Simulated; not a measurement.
An input:

```yaml
crystal:
  lattice:
    - [0.0, 1.8145751207, 1.8145751207]
    - [1.8145751207, 0.0, 1.8145751207]
    - [1.8145751207, 1.8145751207, 0.0]
  atoms:
    - { symbol: Cu, position: [0.0, 0.0, 0.0] }
hamiltonian:
  xc: pbe
  pseudopotentials:
    kind: paw
    paw:
      Cu: "pseudopotentials/Cu.paw"
basis:
  ecutwfc: 420
  fft_grid_basis: typed
kpoints:
  mp_grid: { grid: [15, 15, 15], shift: [0, 0, 0] }
magnetization:
  spin_polarized: false
scf:
  occupations: { method: gaussian, width: 0.03 }
  lower_state_search: "off"
output:
  stress: true
```

and its output:

```
Engine: dft, x86_64-unknown-linux-gnu
Pseudopotentials: kind: paw
Pseudopotential: Cu, paw, valence charge 19, recommended cutoff 420 eV (normal) 
Functional definition: PBE
  parameter kappa = 0.804
  parameter beta = 0.06672455060314922
  exchange = pbe_x(kappa = kappa, mu = beta*pi^2/3)
  correlation = pbe_c(beta = beta)
Crystal: 1 atoms, lattice volume = 11.950 Å³
Basis set: ecut = 420 eV, 259 PW (Γ)
Bands: 14, of which v1, the nominal top of the filled ones, is band 10 counted from 1 (9 counted from 0)
Symmetry: 48 space group operations
Space group: Fm-3m (ITA 225), of the structure as read, at distance tolerance 2.3e-5 Å
k-points: 120 of 3375
Non-local potential: Cu, projectors of the file, l = 0: 3, l = 1: 2, l = 2: 3, l = 3: 1
PAW form: soft (Blöchl's): semilocal exchange-correlation on the pseudo side does not see the compensation charge
PAW one-centre angular grid: Cu, 590 points (default); XC on 64 Gauss nodes
Initial density: superposition of atomic densities (neutral atoms: chi_scale 0, normalization atom), corrected by the library's trained network
Initial wavefunctions: pseudopotential atomic-orbital guess
Functional: x = pbe(κ = 0.804, μ = 0.2195149727645171), c = pbe(β = 0.06672455060314922)
SCF iter   1: F=—  HF=-6625.172840 eV  |F-HF|=—  |Δ(HF+E_count)|=         —  Δρ=1.16e-3  dr2=6.91e-5  ethr=1.77e-3  ⟨swp⟩=5.3  Hψ=8551  notcnv=0
SCF iter   2: F=—  HF=-6625.172952 eV  |F-HF|=—  |Δ(HF+E_count)|=   1.13e-4  Δρ=3.84e-4  dr2=3.82e-6  ethr=3.64e-7  ⟨swp⟩=2.4  Hψ=3948  notcnv=0
SCF iter   3: F=—  HF=-6625.172962 eV  |F-HF|=—  |Δ(HF+E_count)|=   9.08e-6  Δρ=2.10e-4  dr2=1.16e-6  ethr=2.01e-8  ⟨swp⟩=2.0  Hψ=2311  notcnv=0
iter 4 did not close the SCF: its close was put off for the readings that it lacked (scf_convergence_deferred on its scf_iter line)
SCF iter   4: F=-6625.172966 eV  HF=-6625.172966 eV  |F-HF|=2.62e-7  |Δ(HF+E_count)|=   4.08e-6  Δρ=5.28e-5  dr2=7.12e-8  ethr=6.08e-9  ⟨swp⟩=2.2  Hψ=2097  notcnv=0
iter 5 did not close the SCF: its close was put off for the readings that it lacked (scf_convergence_deferred on its scf_iter line)
SCF iter   5: F=-6625.172966 eV  HF=-6625.172966 eV  |F-HF|=3.92e-9  |Δ(HF+E_count)|=   2.71e-7  Δρ=8.74e-6  dr2=2.06e-9  ethr=3.75e-10  ⟨swp⟩=2.2  Hψ=2162  notcnv=0
SCF iter   6: F=-6625.172966 eV  HF=-6625.172966 eV  |F-HF|=2.27e-11  |Δ(HF+E_count)|=   6.39e-9  Δρ=7.59e-7  dr2=2.19e-11  ethr=1.08e-11  ⟨swp⟩=1.4  Hψ=5104  notcnv=0
SCF 1 converged in 6 iterations: F = -6625.172966 eV  dr2 = 2.19e-11
SCF converged after 6 iterations
Free energy (F): -6625.172966 eV
Harris-Foulkes:  -6625.172966 eV  (|F-HF|=2.27e-11)
Internal energy: -6625.172694 eV  (E = F + TS)
E sigma→0 (E₀):  -6625.172830 eV
Entropy (-TS):   -0.000272 eV (-0.272 meV/atom)
Fermi energy:    16.629583 eV
--- Per-component energies (eV) ---
  E_band       = -363.711686
  E_kinetic    = 299.767071
  E_local      = -4071.561296  (includes V_loc(G=0)·N_el)
  E_nonlocal   = 389.769332
  E_hartree    = 1792.795388
  E_xc         = -89.493954
  E_vxc        = -115.485637  (∫ρ·V_xc dr)
  E_paw        = -1662.848823  (= ΣΔE_a)
  E_vpaw       = -451.791919  (= ΣTr[D̂ρ^β])
  E_aug_tail   = 0.000243  (compensation charges beyond the density's cutoff)
  E_ewald      = -3283.600656
  E_smearing   = -0.000272  (= −TS)
  E_closure    = -0.000000  (closes the sum)
  Σ components = -6625.172966   (vs F -6625.172966, Δ=0.00e0)
--- Stress (GPa, compression-positive) ---
       -0.172836       0.000000       0.000000
        0.000000      -0.172836       0.000000
        0.000000      -0.000000      -0.172836
  P = ⅓ Tr σ = -0.1728 GPa (-1.728 kbar)
```

Command:

```sh
dft run input.yaml --threads 1 --pin off --max-ram 3584MiB --backend cpu --events-out ev --progress --plain --runs-dir out
```

On 1 thread of Intel(R) Xeon(R) Platinum 8259CL CPU @ 2.50GHz (Skylake/Cascade Lake) (shared host) this took about 2.4 s of wall time and 2.4 s of CPU time.
